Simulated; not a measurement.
The elements of this relaxed trial crystal are hidden behind letters.

```
lattice vectors (Å)
   7.2617    0.0000    0.0000
   0.0000    6.2497    0.0000
   0.0000    0.0000    5.9446
fractional positions
X 0.5000 0.8152 0.9995
X 0.7495 0.3393 0.9992
X 0.2505 0.3393 0.9992
X 0.0000 0.1848 0.4995
X 0.2495 0.6607 0.4992
X 0.7505 0.6607 0.4992
Z 0.5000 0.1617 0.5044
Z 0.0000 0.8383 0.0044
Q 0.5000 0.7836 0.3575
Q 0.7785 0.3528 0.3567
Q 0.2215 0.3528 0.3567
Q 0.5000 0.1540 0.9267
Q 0.0000 0.2164 0.8575
Q 0.2785 0.6472 0.8567
Q 0.7215 0.6472 0.8567
Q 0.0000 0.8460 0.4267
```

Theory: DFT PBE, scalar-relativistic, plane waves, PAW. Cutoff 420 eV, Γ-centred 4×4×4 mesh (16-atom cell), Gaussian smearing of 0.02 eV, no spin polarisation.

```
Space group                               : Pmn2_1 (No. 31)
Conventional cell                         : a = 7.262 Å, b = 6.250 Å, c = 5.945 Å
Volume per atom                           : 16.86 Å³
Density                                   : 3.30 g/cm³
Energy over the elements                  : −0.914 eV/atom
Gap on the 4×4×4 mesh of the 16-atom cell : 3.22 eV
```

Energies are uncorrected and count from the elements' standard states at the same level.

Question: X is an s-block element of period 2, Z is a d-block element of period 5 and Q is a p-block element of period 3. Which elements are they?

Answer: X = Be, Z = Cd, Q = S, so the formula is Be3CdS4. Density times volume gives a mean mass of 3.30 × 16.86/1.6605 = 33.5 u per atom, and this set has 33.5 u. Among the elements that the hints allow, noble gases aside, only these give it. Around Be on a site of symmetry m lie 4 S at 2.10–2.16 Å; Cd is surrounded by 4 S at 2.51–2.52 Å; around S on a site of symmetry m lie 3 Be at 2.14–2.15 Å and 1 Cd at 2.52 Å; 3 more sites not described.

Kohn–Sham gaps at this level usually fall short of measured ones. A later test with randomly moved atoms came back to the same energy, though modes that don't fit the test's cell weren't probed.

Of two of the runs behind this (PBE cell relaxation; inputs of 16 atoms), the shorter took 59 s of wall time and the longer 4 min, on one thread of AMD EPYC 7R43 (Zen 3). Launch command: `dft run input.yaml --threads 1 --pin off --max-ram 2560MiB --backend cpu --events-out ev --progress --plain --runs-dir out`. The hosts were shared, and the program was a development build.
